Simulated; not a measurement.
**LuAs in the CsCl-type structure**

Method: r²SCAN, scalar-relativistic; no spin polarisation; PAW, 500 eV, Γ-centred 10×10×10 mesh, 0.05 eV Gaussian smearing. The datasets are the program's generated set soft_2.

```
CELL_PARAMETERS angstrom
3.49401 0.00000 0.00000
0.00000 3.49401 0.00000
0.00000 0.00000 3.49401
ATOMIC_POSITIONS crystal
Lu 0.00000 0.00000 0.00000
As 0.50000 0.50000 0.50000
```

This is a trial structure: such lanthanide and actinide compounds mostly take the rock-salt structure.

The run above is the reference. The same cell was run again with other input settings; several of them aren't fit for production, so the rows show the settings' effect and aren't properties of the material.

| keys changed | outcome | ΔE (meV/atom) | P (GPa) | gap on the mesh (eV) | cell moment (μB) | largest force component (eV/Å) | SCF iterations | rough core-seconds | new warnings |
| --- | --- | --- | --- | --- | --- | --- | --- | --- | --- |
| none (reference) | converged | 0.0 | 0.0 | metal | – | 0.000 | – | – | – |
| scf.occupations.method: "gaussian" → "fermi_dirac"; scf.occupations.width: 0.05 → 0.025; hamiltonian.pseudopotentials: {"kind": "paw", "source": "jth"} | converged | – | 0.6 | metal | – | 0.000 | 10 | 11 | cutoff below recommended; radial quadrature taken |
| hamiltonian.dispersion: "d3bj" | converged | – | -1.7 | metal | – | 0.000 | 10 | 13 | dispersion damping borrowed |
| scf.occupations.width: 0.05 → null; scf.occupations.method: "gaussian" → "tetrahedron" | converged | -0.3 | 0.0 | metal | – | 0.000 | 10 | 11 | band table not solved further; tetrahedron derivatives may miss energy slope |
| basis.ecutwfc: 500 → "400 eV" | converged | 3.4 | 0.0 | metal | – | 0.000 | 10 | 10 | cutoff below recommended |
| scf.convergence.dr2_threshold: 1e-06 | converged | 0.0 | 0.0 | metal | – | 0.000 | 9 | 15 | force scf threshold loose; stress scf threshold loose |

ΔE is the energy with the smearing extrapolated to zero. It is left out where the change alters the Hamiltonian or the spin treatment. The varied runs start from atomic densities (corrected by the program's trained start where that serves), with the default search for lower states unless a row changes it.

(1) What happens with these changes: hamiltonian.xc: "r2scan" → "lda"; scf.occupations.method: "gaussian" → "methfessel_paxton"; scf.occupations.width: 0.05 → 0.025?

Answer:

(1) outcome converged, P (GPa) -5.5, gap on the mesh (eV) metal, largest force component (eV/Å) 0.000, SCF iterations 8, rough core-seconds 5.

Other pseudopotential files need their own cutoff; where it is too low, pressure and moments show the cutoff and not the files.

The pair part of a dispersion correction pulls inward (a three-body part mostly pushes out), and in metals and ionic crystals with large ions it often overbinds.

3 further runs (cut off, refused for memory, with changed atoms or starts, or in doubt) are left out.

Of the reference: These numbers lack spin–orbit coupling. A displaced or strained copy of the relaxed cell lay 1.5 meV/atom lower, so the structure isn't a true minimum at this level, unless the mesh, which matters in a metal, makes it so.

Hardware used for the timed runs behind this: 2 threads of Arm Neoverse V1. The hosts were shared, and the program was a development build.
